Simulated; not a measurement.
**A sheet of SiO2 under strain**

A free-standing layer, 3 atoms in a cell of 2.689 × 2.689 Å at 120° (1T type), 1.84 Å between its outer nuclei, built from a prototype, its stability not tested in these runs. The program: PBE+D3(BJ), PAW, 420 eV, 9×9×1 mesh. It is strained by x per cent equally along both axes, atoms relaxed; y is the tensile stress along x per length. The small cell can't ripple, as a free sheet would under compression.

```tsv
x (%)	y (N/m)
-4.0	-13.35
-2.0	-6.08
0.0	0.00
2.0	5.08
4.0	9.28
7.0	?
```

Problem. Fit y = c1 x + c2 x² to the other rows, give the stiffness, and predict the missing row.

Solution. Least squares on the rows shown. y = 2.821 x − 0.1271 x². The stiffness C11 + C12 is 100 c1 = 282 N/m, and the parabola would peak at x = 11 %, far outside the rows, so that is no strength. At x = 7.0 the fit asked for gives 13.52 N/m. The run gave 14.24 N/m, so the fit is 0.72 N/m too low, 2.6 % of the span of the series, against an rms of 0.05 N/m on the fitted rows. The row lies outside the fitted range. With a term in x³ added, a fit to the same known rows predicts 14.32 N/m, so most of the miss is curvature that the known rows already hold.

Wall-clock times with 3 atoms in the input, where recorded: PBE+D3(BJ) relaxation (5 runs), 11 to 13 s each on one thread (processor not recorded); PBE+D3(BJ) cell relaxation, 19 s on one thread of AMD EPYC 7R43 (Zen 3). Each time covers all that its run computed. Some hosts were shared with other jobs. The program was a development build.
